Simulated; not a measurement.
Here is an unrelaxed guess for AlPt.

Space group P-6m2 (No. 187). a = 3.082 Å, b = 3.082 Å, c = 3.122 Å, α = 90.00°, β = 90.00°, γ = 120.00°
```
atom  site  symmetry       x       y       z
  Al    1a      -6m2  0.0000  0.0000  0.0000
  Pt    1f      -6m2  0.6667  0.3333  0.5000
```

All numbers below come from DFT PBE, scalar-relativistic, plane waves, PAW. Settings: cutoff 420 eV, Γ-centred mesh 6×6×6 on the computed 2-atom cell, Gaussian smearing of 0.10 eV; no spin polarisation.

Formation energies are uncorrected and refer to the elements' standard structures at the same level.

Task: Estimate its pressure, forces and energy as it stands.

Result: The pressure is 63.9 GPa (the mean over three directions, positive in compression), the largest force is 0.00 eV/Å (symmetry fixes the atoms), and the energy is −0.19 eV/atom against the elements. The shortest distance is 2.37 Å.

Task: How much does it gain on relaxing, and where does it end?

Result: Relaxing gains about 0.71 eV/atom (the start's value is from the coarse mesh, so the gain is rough) in 18 ionic steps and ends at −0.90 eV/atom on the finer mesh. The symmetry stays P-6m2 (No. 187). The end has the tungsten carbide type. The volume per atom grows by 32.3 %, from 12.8 to 17.0 Å³. The shortest distance goes from 2.37 Å (Al–Pt) to 2.58 Å (Al–Pt). The ratio c/a of the conventional cell changes by a factor of 0.74. Conventional cell: a = 3.748 Å, c = 2.793 Å. Al has 6 Pt at 2.58 Å and 2 Al at 2.79 Å; around Pt lie 6 Al at 2.58 Å and 2 Pt at 2.79 Å.

The last run used an 18×18×20 mesh (in the run's order of axes) for its 2-atom cell and Gaussian smearing of 0.10 eV. Spin–orbit coupling, which can matter for Pt, is left out. The relaxation can't lower the symmetry of the start. Symmetry constrained the relaxation, so the result can be a saddle point. Another cell of AlPt relaxed alike, in Pm-3m, lies 23 meV/atom lower, so this cell isn't the stable form at this level.

Wall times with 2 atoms in the input, where recorded: PBE single point, 2.2 s; PBE cell relaxation (3 runs), 40 s to 3 min each. They ran on one thread of Intel Xeon at 2.5 GHz (Skylake/Cascade Lake). Launch command: `dft run input.yaml --threads 1 --pin off --max-ram 2560MiB --backend cpu --events-out ev --progress --plain --runs-dir out`. This isn't a like-for-like benchmark. The hosts were shared with other jobs. The program was a development build.
